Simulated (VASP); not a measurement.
# CuI: G0W0 on PBE

CuI, F-43m (no. 216), 2 atoms in the cell. PBE, GW; PAW potentials I_GW, Cu_GW (PBE set).

GW scheme: G0W0; Iterations: 1; Orbital cutoff (eV): 450; Response cutoff (eV): 200; Empty bands, in units of the plane waves under the response cutoff: 1.5; Frequency points: 144.

## Input

INCAR.step1:
```
SYSTEM = CuI
ALGO = Normal ; EDIFF = 1E-8
ENCUT = 450 ; GGA = PE
ISMEAR = 0 ; LASPH = .TRUE.
LCHARG = .FALSE. ; LREAL = .FALSE.
LWAVE = .TRUE. ; NELM = 150
PREC = Accurate ; SIGMA = 0.05
```

INCAR.step2, as INCAR.step1 but for:
```
- ALGO = Normal
- NELM = 150
+ ALGO = Exact
+ ISTART = 1
+ LOPTICS = .TRUE.
+ NBANDS = 544
+ NELM = 1
```

INCAR.step3:
```
SYSTEM = CuI
ALGO = EVGW0 ; ENCUT = 450
ENCUTGW = 200 ; GGA = PE
ISMEAR = 0 ; ISTART = 1
LASPH = .TRUE. ; LCHARG = .FALSE.
LREAL = .FALSE. ; LWAVE = .FALSE.
NBANDS = 544 ; NBANDSGW = 13
NELMGW = 1 ; NOMEGA = 144
OMEGAMAX = 30 ; PREC = Accurate
PRECFOCK = Normal ; SIGMA = 0.05
```

KPOINTS:
```
Automatic mesh
0
Gamma
  4 4 4
  0 0 0
```

POSCAR:
```
CuI
1.0
    0.0000000000      3.0315000000      3.0315000000
    3.0315000000      0.0000000000      3.0315000000
    3.0315000000      3.0315000000      0.0000000000
I Cu
1 1
Direct
    0.0000000000      0.0000000000      0.0000000000
    0.7500000000      0.7500000000      0.7500000000
```

Commands (each step's output is kept before the next begins):
```
cat potpaw_PBE.64/I_GW/POTCAR potpaw_PBE.64/Cu_GW/POTCAR > POTCAR
cp INCAR.step1 INCAR
mpirun -np 4 vasp_std > vasp.out
cp INCAR.step2 INCAR
mpirun -np 4 vasp_std > vasp.out
cp INCAR.step3 INCAR
mpirun -np 4 vasp_std > vasp.out
```

## Result

- Quasiparticle gap on the mesh (eV): 2.08
- Gap of the starting point on the mesh (eV): 1.11
- Quasiparticle gap at the zone centre (eV): 2.08
- Starting gap at the zone centre (eV): 1.11
- Correction of the gap between the band edges on the mesh (eV): 0.97
- Shift of the valence top (eV): -0.82
- Shift of the conduction bottom (eV): 0.15
- Z of the valence top at the zone centre: 0.70

Levels near the gap:

| k point | band | start (eV) | quasiparticle (eV) |
|---|---|---|---|
| 0 0 0 | 6 | 2.12 | 1.33 |
| 0 0 0 | 7 | 3.98 | 3.16 |
| 0 0 0 | 8 | 3.98 | 3.16 |
| 0 0 0 | 9 | 3.98 | 3.16 |
| 0 0 0 | 10 | 5.09 | 5.23 |
| 0 0 0 | 11 | 8.86 | 8.94 |
| 0 0 0 | 12 | 8.86 | 8.94 |
| 0 0 0 | 13 | 8.86 | 8.94 |

Limits: spin-orbit coupling is left out, which can change the gap by several tenths of an eV or more with I.

VASP 6.6.1 took 252 s on 4 cores (Intel Xeon 6975P-C (Granite Rapids)), a shared host.
